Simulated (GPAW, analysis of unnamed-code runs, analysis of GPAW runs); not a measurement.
# Cr on the Ga site in GaP: charge-transition level, PBEsol (GPAW), part 4 of 6

Aim: the charge-transition level of the Cr on the Ga site in GaP, to be set beside the measurement. Set-up: PBEsol, plane waves 500 eV, 32-site cell, PBEsol lattice, k: the single point 1/4 1/4 1/4 then 2x2x2 shifted, dielectric constants 9.1 and 11.1 (handbook). The model is a cell of 32 host atoms with 1 Ga taken out and 1 Cr put in. The level is the Fermi energy at which two charge states have equal formation energy, after a correction for the images of the charge. A local or semilocal functional is the cheapest first rung.

GPAW 26.7.0; PBEsol, plane waves 500 eV, 32-site cell, PBEsol lattice, k: the single point 1/4 1/4 1/4 then 2x2x2 shifted, dielectric constants 9.1 and 11.1 (handbook).

So far: Starting point; Relaxation, charge +1; Single point, charge +1; Relaxation, charge 0.

## (5) Single point, charge 0

This step: GPAW plane-wave PAW DFT, PBEsol; single point of a defect supercell.

The input, run.py:

```python
import numpy as np
from ase.io import read, write
from ase.parallel import parprint, world
from gpaw import GPAW, PW
from gpaw import setup_paths

setup_paths.insert(0, '.')
atoms = read('POSCAR')
magmoms = np.zeros(len(atoms))
magmoms[[6]] = 3 / 1
atoms.set_initial_magnetic_moments(magmoms)
calc = GPAW(mode=PW(500),
            xc='PBEsol',
            kpts={'size': (2, 2, 2), 'gamma': False},
            occupations={'name': 'fermi-dirac', 'width': 0.01, 'fixmagmom': True},
            nbands=75,
            convergence={'density': 1e-05, 'bands': 72},
            maxiter=150,
            symmetry={'point_group': False},
            txt='gpaw.txt')
atoms.calc = calc
energy = atoms.get_potential_energy()
forces = atoms.get_forces()
parprint(f'Energy: {energy:.6f} eV, largest force {np.linalg.norm(forces, axis=1).max():.4f} eV/A')
calc.write('gs.gpw')
write('final.xyz', atoms)
parprint('Moments:', atoms.get_magnetic_moments().round(3))
for s in range(calc.get_number_of_spins()):
    parprint('Levels (eV), spin', s, calc.get_eigenvalues(kpt=0, spin=s)[-16:].round(3))
field = calc.get_electrostatic_potential()
if world.rank == 0:
    np.save('potential.npy', field)
field = calc.get_pseudo_density()
if world.rank == 0:
    np.save('density.npy', field)
field = calc.get_pseudo_density(spin=0) - calc.get_pseudo_density(spin=1)
if world.rank == 0:
    np.save('spin.npy', field)
```

The input, POSCAR:

```
Ga Cr Ga P 
 1.0000000000000000
    -5.4810105820480155    5.4810105820480164   -5.4810105820480164
     5.4810105820480164    5.4810105820480164    5.4810105820480164
     5.4810105820480164   -5.4810105820480182   -5.4810105820480173
 Ga  Cr  Ga  P  
   6   1   9  16
Direct
  0.0000623260975118 -0.0045107858541594 -0.0034702441667049
  0.0004265545495673  0.2467080531515300  0.7469841918221880
[... 1 atom line left out ...]
 -0.0004730231699409  0.7524369481255402  0.2527304626152360
[... 1 atom line left out ...]
  0.2502859480864950  0.2536178053647520  0.4943771325446895
  0.2498170008072434  0.4984929574755680  0.2508534091328551
  0.2501815531046873  0.7437219457943184  0.0046783899823119
[... 2 atom lines left out ...]
  0.4994944826355411  0.4964932642007734 -0.0030999082642989
  0.5000841977896380  0.7530258395264384  0.7530129732859984
[... 1 atom line left out ...]
  0.7601414360786031  0.2553922536812459  0.0054670410778158
[... 1 atom line left out ...]
  0.7401630893192208  0.7452810077359223  0.4953995060497423
[... 2 atom lines left out ...]
  0.0124437371501141  0.5094031088253681  0.2593144993471110
[... 2 atom lines left out ...]
  0.2500674692162074  0.2511481613461224  0.2399060566142289
  0.2499077705644905  0.4902697713814520  0.0041439784981245
[... 4 atom lines left out ...]
  0.4875091253703753  0.7466845499996786  0.4964200386534049
[... 3 atom lines left out ...]
  0.7467126889710765  0.7485166902317903  0.2484878034099857
```

Launch:

```
> gpaw-setup -f PBEsol Cr Ga P
> OMP_NUM_THREADS=1 mpirun -n 4 gpaw python run.py > stdout
```

Output:

```text
__  _  _
 | _ |_)|_||  |
 |__||  | ||/\| - 26.7.0

Input parameters:
  mode=PW(ecut=500.0),
  convergence={'density': 1e-05, 'bands': 72},
  kpts=MonkhorstPack(size=(2, 2, 2), gamma=False),
  maxiter=150,
  nbands=75,
  occupations=Occupations(name='fermi-dirac', width=0.01, fixmagmom=True),
  symmetry=Symmetry(point_group=False),
  xc=XC(name='PBEsol')

Diagonalizing LCAO Hamiltonian
Converting LCAO to pw mode

                                P
                              Ga

                                   Ga
                       GaP
                           P   P
                            Cr
                   P            P
                Ga  Ga  P     Ga Ga
                     Ga            Ga P
            P             P  P
                           Ga
                 P             P
               Ga     P     Ga  Ga
                    Ga
                        P  P
                         Ga

Atoms  # Å, Bohr magnetons
|    | symbol |         x |         y |         z |    initial magnetic moments |
|----|--------|-----------|-----------|-----------|-----------------------------|
|  0 |     Ga | -0.044086 | -0.005362 | -0.006045 | ( 0.0000,  0.0000,  0.0000) |
|  1 |     Ga |  5.444100 | -2.739681 | -2.744357 | ( 0.0000,  0.0000,  0.0000) |
|  2 |     Ga |  5.515680 | -0.001635 |  0.000521 | ( 0.0000,  0.0000,  0.0000) |
|  3 |     Ga |  5.511926 |  2.736304 |  2.741489 | ( 0.0000,  0.0000,  0.0000) |
|  4 |     Ga |  2.737780 | -2.742663 | -5.483275 | ( 0.0000,  0.0000,  0.0000) |
|  5 |     Ga |  2.727948 |  0.052216 | -2.691424 | ( 0.0000,  0.0000,  0.0000) |
|  6 |     Cr |  2.737926 |  2.726565 | -0.011935 | ( 0.0000,  0.0000,  3.0000) |
|  7 |     Ga |  2.730742 |  5.421953 |  2.679458 | ( 0.0000,  0.0000,  0.0000) |
|  8 |     Ga |  0.033344 | -0.000172 | -5.485311 | ( 0.0000,  0.0000,  0.0000) |
|  9 |     Ga | -0.044533 |  2.736464 | -2.744479 | ( 0.0000,  0.0000,  0.0000) |
| 10 |     Ga | -0.033440 |  5.476010 |  0.000541 | ( 0.0000,  0.0000,  0.0000) |
| 11 |     Ga |  5.513648 |  2.741037 | -2.740896 | ( 0.0000,  0.0000,  0.0000) |
| 12 |     Ga | -2.743284 |  2.740727 | -5.484307 | ( 0.0000,  0.0000,  0.0000) |
| 13 |     Ga | -2.736571 |  5.536186 | -2.796501 | ( 0.0000,  0.0000,  0.0000) |
| 14 |     Ga |  2.737553 |  2.738189 | -5.481764 | ( 0.0000,  0.0000,  0.0000) |
| 15 |     Ga |  2.743341 |  5.426445 | -2.687239 | ( 0.0000,  0.0000,  0.0000) |
| 16 |      P |  4.075944 | -4.135645 | -4.089100 | ( 0.0000,  0.0000,  0.0000) |
| 17 |      P |  4.104717 | -1.351739 | -1.355794 | ( 0.0000,  0.0000,  0.0000) |
| 18 |      P |  4.145145 |  1.438943 |  1.302534 | ( 0.0000,  0.0000,  0.0000) |
| 19 |      P |  4.100045 |  4.088479 |  4.089586 | ( 0.0000,  0.0000,  0.0000) |
| 20 |      P |  1.397103 | -1.351232 | -4.089903 | ( 0.0000,  0.0000,  0.0000) |
| 21 |      P |  1.320851 |  1.432241 | -1.309004 | ( 0.0000,  0.0000,  0.0000) |
| 22 |      P |  1.340140 |  4.034208 |  1.294713 | ( 0.0000,  0.0000,  0.0000) |
| 23 |      P |  6.883634 |  1.343770 | -1.397610 | ( 0.0000,  0.0000,  0.0000) |
| 24 |      P | -1.379487 |  1.350486 | -4.134488 | ( 0.0000,  0.0000,  0.0000) |
| 25 |      P | -1.406020 |  4.133388 | -1.394610 | ( 0.0000,  0.0000,  0.0000) |
| 26 |      P |  4.106001 |  1.385666 | -4.096023 | ( 0.0000,  0.0000,  0.0000) |
| 27 |      P |  4.141427 |  4.043745 | -1.300340 | ( 0.0000,  0.0000,  0.0000) |
| 28 |      P | -4.110154 |  4.128836 | -4.131294 | ( 0.0000,  0.0000,  0.0000) |
| 29 |      P |  1.371633 |  1.388782 | -6.869925 | ( 0.0000,  0.0000,  0.0000) |
| 30 |      P |  1.370492 |  4.088999 | -4.092642 | ( 0.0000,  0.0000,  0.0000) |
| 31 |      P |  1.371852 |  6.833404 | -1.352077 | ( 0.0000,  0.0000,  0.0000) |

Unit cell  # Å
| periodic |         x |         y |         z |  lengths |     angles |
|----------|-----------|-----------|-----------|----------|------------|
|      yes | -5.481011 |  5.481011 | -5.481011 | 9.493389 | 109.471221 |
|      yes |  5.481011 |  5.481011 |  5.481011 | 9.493389 | 109.471221 |
|      yes |  5.481011 | -5.481011 | -5.481011 | 9.493389 | 109.471221 |

Number of symmetries: 1
Symmetry operations  # r_c * U_cc + t_c -> r_c
|   | kind |            matrix            |
|---|------|------------------------------|
| 0 |  E   |  1, 0, 0,  0, 1, 0,  0, 0, 1 |

BZ-sampling:
  Number of BZ points: 8
  Number of IBZ points: 4

  Monkhorst-Pack size: [2, 2, 2]
  Monkhorst-Pack shift: [0, 0, 0]

K-points  # in reciprocal-cell coordinates
|   |                                coordinates |     weight |
|---|--------------------------------------------|------------|
| 0 | (  0.25000000,  -0.25000000,  -0.25000000) | 0.25000000 |
| 1 | (  0.25000000,  -0.25000000,   0.25000000) | 0.25000000 |
| 2 | (  0.25000000,   0.25000000,  -0.25000000) | 0.25000000 |
| 3 | (  0.25000000,   0.25000000,   0.25000000) | 0.25000000 |

Plane wave coefficients: 16776
Cutoff: 500.0 eV

Spin-components: 2 (collinear spins)
Bands:           75
Projectors:      161
Spin-degeneracy: 1
Datatype:        complex128

Density:
  Valence electrons: 131.0
  Components: 2
  Grid points: [49 49 49]
  Charge: 0.0  # |e|

Potential:
  Grid points: [49 49 49]

species:
  Ga:
[...]
Fourier metric: weight=20.0, sigma=0.015

occupation numbers:
  Fixed magnetic moment: 3.000
  Fermi-Dirac:
    width: 0.0100  # eV

poisson solver:
  ecut: 4000.0  # eV

xc functional:
  name: PBEsol with 2 nearest neighbor stencil

convergence criteria:
- Maximum integral of absolute [dens]ity change: 1e-05 electrons / valence electron
- Maximum [total energy] change in last 3 cyles: 0.0005 eV / valence electron
- Maximum integral of absolute [eigenst]ate change: 4e-08 eV^2 / valence electron
maximum number of iterations: 150

SCF iterations
|iter     | |      energy | eigst |  dens |  magmom |
|---------|-|-------------|-------|-------|---------|
|iter:   1| | -166.662138 | +0.13 |       |  +2.9889|
|iter:   2| | -164.489305 | -0.72 | -0.80 |  +2.9894|
|iter:   3| | -163.465617 | -1.34 | -0.86 |  +2.9906|
|iter:   4| | -162.241933 | -1.20 | -0.94 |  +2.9936|
|iter:   5| | -162.162984 | -1.44 | -1.16 |  +2.9968|
|iter:   6| | -162.120484 | -2.02 | -1.46 |  +2.9993|
|iter:   7| | -162.124247c| -2.22 | -2.13 |  +2.9999|
|iter:   8| | -162.124616c| -2.55 | -2.67 |  +3.0000|
|iter:   9| | -162.124605c| -2.78 | -2.88 |  +3.0000|
|iter:  10| | -162.124574c| -3.00 | -3.27 |  +3.0000|
|iter:  11| | -162.124589c| -3.10 | -3.65 |  +3.0000|
|iter:  12| | -162.124594c| -3.37 | -3.91 |  +3.0000|
|iter:  13| | -162.124595c| -3.48 | -4.28 |  +3.0000|
|iter:  14| | -162.124596c| -3.46 | -4.51 |  +3.0000|
|iter:  15| | -162.124596c| -3.69 | -4.99 |  +3.0000|
|iter:  16| | -162.124597c| -3.88 | -5.15c|  +3.0000|
|iter:  17| | -162.124597c| -4.07 | -5.60c|  +3.0000|
|iter:  18| | -162.124597c| -4.20 | -5.82c|  +3.0000|
|iter:  19| | -162.124597c| -4.35 | -6.06c|  +3.0000|
|iter:  20| | -162.124597c| -4.51 | -6.29c|  +3.0000|
|iter:  21| | -162.124597c| -4.71 | -6.76c|  +3.0000|
|iter:  22| | -162.124597c| -4.86 | -6.90c|  +3.0000|
|iter:  23| | -162.124597c| -4.98 | -7.22c|  +3.0000|
|iter:  24| | -162.124597c| -5.11 | -7.47c|  +3.0000|
|iter:  25| | -162.124597c| -5.25 | -7.73c|  +3.0000|
[...]
|iter:  29| | -162.124597c| -5.65 | -8.80c|  +3.0000|
|iter:  30| | -162.124597c| -5.73 | -9.07c|  +3.0000|
|iter:  31| | -162.124597c| -5.82 | -9.30c|  +3.0000|
|iter:  32| | -162.124597c| -5.92 | -9.58c|  +3.0000|
|iter:  33| | -162.124597c| -6.01 | -9.59c|  +3.0000|
|iter:  34| | -162.124597c| -6.07 |-10.07c|  +3.0000|
|iter:  35| | -162.124597c| -6.19 |-10.31c|  +3.0000|
|iter:  36| | -162.124597c| -6.24 |-10.44c|  +3.0000|
|iter:  37| | -162.124597c| -6.37 |-10.63c|  +3.0000|
|iter:  38| | -162.124597c| -6.44 |-10.91c|  +3.0000|
|iter:  39| | -162.124597c| -6.56 |-11.18c|  +3.0000|
|iter:  40| | -162.124597c| -6.60 |-11.42c|  +3.0000|
|iter:  41| | -162.124597c| -6.76 |-11.59c|  +3.0000|
|iter:  42| | -162.124597c| -6.83 |-11.65c|  +3.0000|
|iter:  43| | -162.124597c| -7.01 |-11.84c|  +3.0000|
|iter:  44| | -162.124597c| -7.13 |-11.73c|  +3.0000|
|iter:  45| | -162.124597c| -7.17 |-12.13c|  +3.0000|
|iter:  46| | -162.124597c| -7.24 |-12.29c|  +3.0000|
|iter:  47| | -162.124597c| -7.28 |-12.30c|  +3.0000|
|iter:  48| | -162.124597c| -7.35 |-12.48c|  +3.0000|
|iter:  49| | -162.124597c| -7.47c|-12.61c|  +3.0000|

Converged in 49 steps
Energy contributions relative to reference atoms: (reference = -969809.922901)

Energy contributions:
  Kinetic:         314.869660
  Coulomb:        -284.328235
  Zero:              0.257049
  External:          0.000000
  Xc:             -192.920957
  Entropy:          -0.004229
  Spinorbit:         0.000000
  ----------------------------
  Free energy:    -162.126711
  Extrapolated:   -162.124597

dipole moment: (-2.114927, 56.850506, 54.396461)  # |e|*Ang

Total magnetic moment: (0.000000, 0.000000, 3.000000)

Local magnetic moments
|        x |        y |         z |
|----------|----------|-----------|
| 0.000000 | 0.000000 |  0.008721 |  # Ga   0
| 0.000000 | 0.000000 |  0.008877 |  # Ga   1
| 0.000000 | 0.000000 |  0.008252 |  # Ga   2
| 0.000000 | 0.000000 |  0.009584 |  # Ga   3
| 0.000000 | 0.000000 |  0.003003 |  # Ga   4
| 0.000000 | 0.000000 |  0.009182 |  # Ga   5
| 0.000000 | 0.000000 |  2.548501 |  # Cr   6
| 0.000000 | 0.000000 |  0.010427 |  # Ga   7
| 0.000000 | 0.000000 |  0.009618 |  # Ga   8
| 0.000000 | 0.000000 |  0.008841 |  # Ga   9
[...]
Fermi levels: 5.164, 4.341
Eigenvalues  # (at kpt = [0.250, -0.250, -0.250])
| band index |      eig [eV] | occ [0-1] |      eig [eV] | occ [0-1] |
|------------|---------------|-----------|---------------|-----------|
|          0 |        -7.376 |     1.000 |        -7.372 |     1.000 |
|        ... |               |           |               |           |
|         58 |         3.467 |     1.000 |         3.493 |     1.000 |
|         59 |         3.499 |     1.000 |         3.537 |     1.000 |
|         60 |         3.500 |     1.000 |         3.537 |     1.000 |
|         61 |         3.565 |     1.000 |         3.568 |     1.000 |
|         62 |         3.892 |     1.000 |         3.957 |     1.000 |
|         63 |         3.892 |     1.000 |         3.958 |     1.000 |
|         64 |         3.987 |     1.000 |         5.837 |     0.000 |
|         65 |         4.236 |     1.000 |         6.093 |     0.000 |
|         66 |         4.953 |     1.000 |         6.151 |     0.000 |
|         67 |         5.357 |     0.000 |         6.359 |     0.000 |
|         68 |         5.358 |     0.000 |         6.359 |     0.000 |
|         69 |         6.417 |     0.000 |         6.674 |     0.000 |
|         70 |         7.173 |     0.000 |         7.220 |     0.000 |
|         71 |         7.295 |     0.000 |         7.318 |     0.000 |
|         72 |         7.295 |     0.000 |         7.318 |     0.000 |
|        ... |               |           |               |           |
|         74 |         7.496 |     0.000 |         7.674 |     0.000 |

No gap
No difference between direct/indirect transitions

Forces  # eV/Ang
|        x |        y |        z |
|----------|----------|----------|
[...]
| -0.17072 |  0.13111 | -0.13662 |  # P   27
| -0.03253 |  0.01503 |  0.02260 |  # P   28
| -0.02950 | -0.02831 | -0.02737 |  # P   29
| -0.02347 |  0.02938 |  0.01531 |  # P   30
| -0.02969 | -0.02493 | -0.03143 |  # P   31

# Writing to gs.gpw (mode='')
```

Numbers from this step:

```yaml
total_moment: 3.000 μB
```

(Continued in part 5 of 6.)

[Logs are printed without paths, hosts, clocks, repeated set-up lines and the standing remarks that a program may print on its own settings, such as how far it seeks lower states.]

[Hosts, paths, dates, database ids (printed as entryN), source tags and the programs' standing remarks are cut or masked in the printed files.]

[For some hosts the program warned that the k-mesh of the response run may be too coarse for force constants and the static dielectric constant; such warnings are not shown here.]
